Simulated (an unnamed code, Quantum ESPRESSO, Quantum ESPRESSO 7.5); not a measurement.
## C2 in line between two Be chains: ballistic transmission

Aim: the zero-bias transmission with pwcond for this junction: C2 in line between two Be chains.

Program: Quantum ESPRESSO 7.5. Level of theory: plane-wave DFT, PBEsol, GBRV ultrasoft pseudopotentials (cross-check by the unnamed code with PAW datasets). Results are calculated unless marked as measured.

## Step 1: Starting point

The cell holds 12 atoms: 10 Be and 2 C. Cell: a = 7.500 Å, b = 7.500 Å, c = 23.844 Å, α = 90.0°, β = 90.0°, γ = 90.0°. Regions: left lead, 5 atoms (5 Be); channel, 2 atoms (2 C); right lead, 5 atoms (5 Be). Vacuum lies along a and b. The structure is stacked along c, and the current runs across the ab planes.

## Step 2: SCF with pw.x

One periodic cell holds a stretch of lead, the junction and more lead; the atoms stay as built.

Input file scf.in:

```
&control
  prefix = 'scf'
  outdir = './out'
  pseudo_dir = './pseudo'
  calculation = 'scf'
  tprnfor = .true.
/
&system
  ibrav = 0
  nat = 12
  ntyp = 2
  ecutwfc = 34
  ecutrho = 170
  occupations = 'smearing'
  smearing = 'mv'
  degauss = 0.01
/
&electrons
  conv_thr = 1e-07
  mixing_beta = 0.25
  electron_maxstep = 120
  mixing_mode = 'local-TF'
/
ATOMIC_SPECIES
  Be  9.0122  be_pbesol_v1.4.uspp.F.UPF
  C   12.0110  c_pbesol_v1.2.uspp.F.UPF
CELL_PARAMETERS angstrom
  7.50000000000000 0.00000000000000 0.00000000000000
  0.00000000000000 7.50000000000000 0.00000000000000
  0.00000000000000 0.00000000000000 23.84360000000000
ATOMIC_POSITIONS crystal
  Be  0.500000000000 0.500000000000 0.000000000000
  Be  0.500000000000 0.500000000000 0.090170947340
  Be  0.500000000000 0.500000000000 0.180341894680
  Be  0.500000000000 0.500000000000 0.270512842021
  Be  0.500000000000 0.500000000000 0.360683789361
  C   0.500000000000 0.500000000000 0.428911741516
  C   0.500000000000 0.500000000000 0.480917311144
  Be  0.500000000000 0.500000000000 0.549145263299
  Be  0.500000000000 0.500000000000 0.639316210639
  Be  0.500000000000 0.500000000000 0.729487157979
  Be  0.500000000000 0.500000000000 0.819658105320
  Be  0.500000000000 0.500000000000 0.909829052660
K_POINTS automatic
  1 1 3 0 0 0
```

Launch:

```bash
> OMP_NUM_THREADS=1 mpirun -n 2 pw.x -nk 1 -in scf.in > scf.out
```

Log:

```text
Program PWSCF v.7.5 starts
[citation notice left out]

     Parallel version (MPI & OpenMP), running on       2 processor cores
     Number of MPI processes:                 2
     Threads/MPI process:                     1

     MPI processes distributed on     1 nodes
[...]
Current dimensions of program PWSCF are:
     Max number of different atomic species (ntypx) = 10
     Max number of k-points (npk) =  40000
     Max angular momentum in pseudopotentials (lmaxx) =  4
     Message from routine setup:
     using ibrav=0 with symmetry is DISCOURAGED, use correct ibrav instead

     R & G space division:  proc/nbgrp/npool/nimage =       2
     Subspace diagonalization in iterative solution of the eigenvalue problem:
     a serial algorithm will be used

     Parallelization info
     --------------------
     sticks:   dense  smooth     PW     G-vecs:    dense   smooth      PW
     Min        1354    1088    276               169354   121222   15534
     Max        1355    1089    277               169365   121233   15543
     Sum        2709    2177    553               338719   242455   31077

     Using Slab Decomposition

     bravais-lattice index     =            0
     lattice parameter (alat)  =      14.1729  a.u.
     unit-cell volume          =    9050.8831 (a.u.)^3
     number of atoms/cell      =           12
     number of atomic types    =            2
     number of electrons       =        48.00
     number of Kohn-Sham states=           29
     kinetic-energy cutoff     =      34.0000  Ry
     charge density cutoff     =     170.0000  Ry
     scf convergence threshold =      1.0E-07
     mixing beta               =       0.2500
     number of iterations used =            8  local-TF  mixing
     Exchange-correlation= SLA  PW   PSX  PSC
                           (   1   4  10   8   0   0   0)

     celldm(1)=  14.172946  celldm(2)=   0.000000  celldm(3)=   0.000000
     celldm(4)=   0.000000  celldm(5)=   0.000000  celldm(6)=   0.000000

     crystal axes: (cart. coord. in units of alat)
               a(1) = (   1.000000   0.000000   0.000000 )
               a(2) = (   0.000000   1.000000   0.000000 )
               a(3) = (   0.000000   0.000000   3.179147 )

     reciprocal axes: (cart. coord. in units 2 pi/alat)
               b(1) = (  1.000000  0.000000  0.000000 )
               b(2) = (  0.000000  1.000000  0.000000 )
               b(3) = (  0.000000  0.000000  0.314550 )

     PseudoPot. # 1 for Be read from file:
     ./pseudo/be_pbesol_v1.4.uspp.F.UPF
     Pseudo is Ultrasoft, Zval =  4.0
     Generated by new atomic code, or converted to UPF format
     Using radial grid of  769 points,  6 beta functions with:
                l(1) =   0
                l(2) =   0
                l(3) =   0
                l(4) =   1
                l(5) =   1
                l(6) =   2
     Q(r) pseudized with 10 coefficients,  rinner =    1.000   1.000   1.000
                                                       1.000   1.000

     PseudoPot. # 2 for C  read from file:
     ./pseudo/c_pbesol_v1.2.uspp.F.UPF
     Pseudo is Ultrasoft + core correction, Zval =  4.0
     Generated by new atomic code, or converted to UPF format
     Using radial grid of  721 points,  4 beta functions with:
                l(1) =   0
                l(2) =   0
                l(3) =   1
                l(4) =   1
     Q(r) pseudized with  8 coefficients,  rinner =    1.100   1.100   1.100

     atomic species   valence    mass     pseudopotential
     Be                4.00     9.01220     Be( 1.00)
     C                 4.00    12.01100     C ( 1.00)

      8 Sym. Ops. (no inversion) found

   Cartesian axes

     site n.     atom                  positions (alat units)
         1        Be     tau(   1) = (   0.5000000   0.5000000   0.0000000  )
         2        Be     tau(   2) = (   0.5000000   0.5000000   0.2866667  )
         3        Be     tau(   3) = (   0.5000000   0.5000000   0.5733333  )
         4        Be     tau(   4) = (   0.5000000   0.5000000   0.8600000  )
         5        Be     tau(   5) = (   0.5000000   0.5000000   1.1466667  )
         6        C      tau(   6) = (   0.5000000   0.5000000   1.3635733  )
         7        C      tau(   7) = (   0.5000000   0.5000000   1.5289067  )
         8        Be     tau(   8) = (   0.5000000   0.5000000   1.7458133  )
         9        Be     tau(   9) = (   0.5000000   0.5000000   2.0324800  )
        10        Be     tau(  10) = (   0.5000000   0.5000000   2.3191467  )
        11        Be     tau(  11) = (   0.5000000   0.5000000   2.6058133  )
        12        Be     tau(  12) = (   0.5000000   0.5000000   2.8924800  )

     number of k points=     2  Marzari-Vanderbilt smearing, width (Ry)=  0.0100
                       cart. coord. in units 2pi/alat
        k(    1) = (   0.0000000   0.0000000   0.0000000), wk =   0.6666667
        k(    2) = (   0.0000000   0.0000000   0.1048499), wk =   1.3333333

     Dense  grid:   338719 G-vectors     FFT dimensions: (  60,  60, 192)

     Smooth grid:   242455 G-vectors     FFT dimensions: (  54,  54, 180)

     Estimated max dynamical RAM per process >     540.99 MB

     Estimated total dynamical RAM >       1.06 GB

     Initial potential from superposition of free atoms

     starting charge      47.9983, renormalised to      48.0000

     negative rho (up, down):  8.994E-03 0.000E+00
     Starting wfcs are   58 randomized atomic wfcs

     total cpu time spent up to now is        2.1 secs

     per-process dynamical memory:   154.2 Mb

     Self-consistent Calculation

     iteration #  1     ecut=    34.00 Ry     beta= 0.25
     Davidson diagonalization with overlap
     ethr =  1.00E-02,  avg # of iterations =  2.0

     negative rho (up, down):  2.132E-03 0.000E+00

     total cpu time spent up to now is        5.7 secs

     total energy              =    -302.33706677 Ry
     estimated scf accuracy    <       1.35665652 Ry

     iteration #  2     ecut=    34.00 Ry     beta= 0.25
[...]
Minimization algorithm failed to find Fermi energy: reverting to bisection
     Possible cause: smearing is larger than the electronic band-gap.

     negative rho (up, down):  4.475E-06 0.000E+00

[...]
total energy              =    -301.84666796 Ry
     estimated scf accuracy    <       0.99959709 Ry

     iteration #  3     ecut=    34.00 Ry     beta= 0.25
[...]
Minimization algorithm failed to find Fermi energy: reverting to bisection
[...]
Minimization algorithm failed to find Fermi energy: reverting to bisection
     Possible cause: smearing is larger than the electronic band-gap.

     negative rho (up, down):  3.428E-02 0.000E+00

[...]
total energy              =    -301.99003779 Ry
     estimated scf accuracy    <       0.00161445 Ry

     iteration # 11     ecut=    34.00 Ry     beta= 0.25
[...]
Minimization algorithm failed to find Fermi energy: reverting to bisection
     Possible cause: smearing is larger than the electronic band-gap.

     negative rho (up, down):  2.175E-02 0.000E+00

[...]
total energy              =    -301.98865381 Ry
     estimated scf accuracy    <       0.00075738 Ry

     iteration # 12     ecut=    34.00 Ry     beta= 0.25
[...]
Minimization algorithm failed to find Fermi energy: reverting to bisection
     Possible cause: smearing is larger than the electronic band-gap.

     negative rho (up, down):  1.434E-02 0.000E+00

[...]
total energy              =    -301.98955444 Ry
     estimated scf accuracy    <       0.00033159 Ry

     iteration # 13     ecut=    34.00 Ry     beta= 0.25
[...]
Minimization algorithm failed to find Fermi energy: reverting to bisection
     Possible cause: smearing is larger than the electronic band-gap.

     negative rho (up, down):  1.416E-02 0.000E+00

[...]
total energy              =    -301.98914320 Ry
     estimated scf accuracy    <       0.00017193 Ry

     iteration # 14     ecut=    34.00 Ry     beta= 0.25
[...]
Minimization algorithm failed to find Fermi energy: reverting to bisection
     Possible cause: smearing is larger than the electronic band-gap.

     negative rho (up, down):  9.277E-03 0.000E+00

[...]
total energy              =    -301.98946229 Ry
     estimated scf accuracy    <       0.00008796 Ry

[...]
iteration # 19     ecut=    34.00 Ry     beta= 0.25
[...]
Minimization algorithm failed to find Fermi energy: reverting to bisection
     Possible cause: smearing is larger than the electronic band-gap.

     negative rho (up, down):  1.026E-02 0.000E+00

[...]
total energy              =    -301.98951846 Ry
     estimated scf accuracy    <       0.00003002 Ry

     iteration # 20     ecut=    34.00 Ry     beta= 0.25
[...]
Minimization algorithm failed to find Fermi energy: reverting to bisection
     Possible cause: smearing is larger than the electronic band-gap.

     negative rho (up, down):  1.100E-02 0.000E+00

[...]
total energy              =    -301.98953175 Ry
     estimated scf accuracy    <       0.00001643 Ry

     iteration # 21     ecut=    34.00 Ry     beta= 0.25
[...]
Minimization algorithm failed to find Fermi energy: reverting to bisection
     Possible cause: smearing is larger than the electronic band-gap.

     negative rho (up, down):  1.276E-02 0.000E+00

[...]
total energy              =    -301.98949284 Ry
     estimated scf accuracy    <       0.00003453 Ry

     iteration # 22     ecut=    34.00 Ry     beta= 0.25
[...]
Minimization algorithm failed to find Fermi energy: reverting to bisection
     Possible cause: smearing is larger than the electronic band-gap.

     negative rho (up, down):  1.260E-02 0.000E+00

[...]
total energy              =    -301.98952802 Ry
     estimated scf accuracy    <       0.00000174 Ry

     iteration # 23     ecut=    34.00 Ry     beta= 0.25
[...]
Minimization algorithm failed to find Fermi energy: reverting to bisection
     Possible cause: smearing is larger than the electronic band-gap.

     negative rho (up, down):  1.222E-02 0.000E+00

[...]
total energy              =    -301.98955443 Ry
     estimated scf accuracy    <       0.00000088 Ry

     iteration # 24     ecut=    34.00 Ry     beta= 0.25
[...]
Minimization algorithm failed to find Fermi energy: reverting to bisection
     Possible cause: smearing is larger than the electronic band-gap.

     negative rho (up, down):  1.220E-02 0.000E+00

[...]
total energy              =    -301.98955354 Ry
     estimated scf accuracy    <       0.00000118 Ry

     iteration # 25     ecut=    34.00 Ry     beta= 0.25
[...]
Minimization algorithm failed to find Fermi energy: reverting to bisection
     Possible cause: smearing is larger than the electronic band-gap.

     negative rho (up, down):  1.218E-02 0.000E+00

[...]
total energy              =    -301.98955322 Ry
     estimated scf accuracy    <       0.00000013 Ry

     iteration # 26     ecut=    34.00 Ry     beta= 0.25
[...]
Minimization algorithm failed to find Fermi energy: reverting to bisection
     Possible cause: smearing is larger than the electronic band-gap.

     negative rho (up, down):  1.224E-02 0.000E+00

[...]
End of self-consistent calculation

          k = 0.0000 0.0000 0.0000 ( 30299 PWs)   bands (ev):

  -102.4192-102.4173-102.2722-102.2699-102.2420-102.2407-102.2321-102.2255
  -102.0600-102.0582 -16.4347  -9.7839  -7.6549  -6.3805  -6.2087  -5.8883
    -5.6716  -5.6716  -5.5047  -4.9720  -4.4377  -3.8042  -3.2455  -2.7638
    -2.1893  -2.1893  -2.0717  -2.0717  -1.5541

          k = 0.0000 0.0000 0.1048 ( 30312 PWs)   bands (ev):

  -102.4192-102.4173-102.2723-102.2700-102.2418-102.2409-102.2321-102.2257
  -102.0601-102.0582 -16.4347  -9.7839  -7.6549  -6.3835  -6.1990  -5.9054
    -5.6716  -5.6716  -5.4821  -4.9976  -4.4123  -3.8256  -3.2316  -2.7684
    -2.2143  -2.2140  -1.9915  -1.9915  -1.7649

     the Fermi energy is    -2.6415 ev

!    total energy              =    -301.98955467 Ry
     estimated scf accuracy    <       0.00000008 Ry
     smearing contrib. (-TS)   =       0.00163196 Ry
     internal energy E=F+TS    =    -301.99118663 Ry

     The total energy is F=E-TS. E is the sum of the following terms:
     one-electron contribution =    -394.88385702 Ry
     hartree contribution      =     150.87177488 Ry
     xc contribution           =     -54.25854575 Ry
     ewald contribution        =      -3.72055875 Ry

     convergence has been achieved in  26 iterations

     negative rho (up, down):  1.224E-02 0.000E+00

     Forces acting on atoms (cartesian axes, Ry/au):

     atom    1 type  1   force =     0.00000000    0.00000000    0.00013460
     atom    2 type  1   force =     0.00000000    0.00000000   -0.00000509
     atom    3 type  1   force =     0.00000000    0.00000000    0.00200839
     atom    4 type  1   force =     0.00000000    0.00000000    0.00870370
     atom    5 type  1   force =     0.00000000    0.00000000   -0.02517549
     atom    6 type  2   force =     0.00000000    0.00000000    0.01585115
     atom    7 type  2   force =     0.00000000    0.00000000   -0.01613787
     atom    8 type  1   force =     0.00000000    0.00000000    0.02456848
     atom    9 type  1   force =     0.00000000    0.00000000   -0.00803925
     atom   10 type  1   force =     0.00000000    0.00000000   -0.00173776
     atom   11 type  1   force =     0.00000000    0.00000000   -0.00062485
     atom   12 type  1   force =     0.00000000    0.00000000    0.00045397

     Total force =     0.043556     Total SCF correction =     0.000364

[...]
=------------------------------------------------------------------------------=
   JOB DONE.
=------------------------------------------------------------------------------=
```

Wall time 93 s (2 MPI ranks of Arm Neoverse V2, shared host); peak memory 1.1 GiB.

Numbers from this step:

| Quantity | Value |
| --- | --- |
| free energy | -4108.7772 eV |
| Fermi energy | -2.642 eV |

The program's own clock; routines nest. Time by routine:

```csv
routine,wall time (s),calls
PWSCF,92.59,1
electrons,89.42,1
c_bands,38.3,26
cegterg,36.69,52
h_psi,29.13,248
fftw,24.83,9008
vloc_psi,22.25,248
mix_rho,20.14,26
sum_band,17.63,26
ffts,12.29,3124
newd,10.75,27
calbec,4.85,308
add_vuspsi,3.44,248
s_psi,3.4,248
```

The run needed 26 iterations to bring the estimated error under 1e-07 Ry; the largest force on any atom, held or free, is 0.65 eV/Å.

(Part 1 of 4 ends here.)

[Logs are printed without paths, hosts, clocks, repeated set-up lines and the standing remarks that a program may print on its own settings, such as how far it seeks lower states.]

[Hosts, paths, dates, database ids (printed as entryN), source tags and the programs' standing remarks are cut or masked in the printed files.]

[Maps of the electrostatic potential energy from the unnamed code leave out the sawtooth potential of an applied field or a dipole correction, so their vacuum need not be flat; planar profiles and work functions include it.]
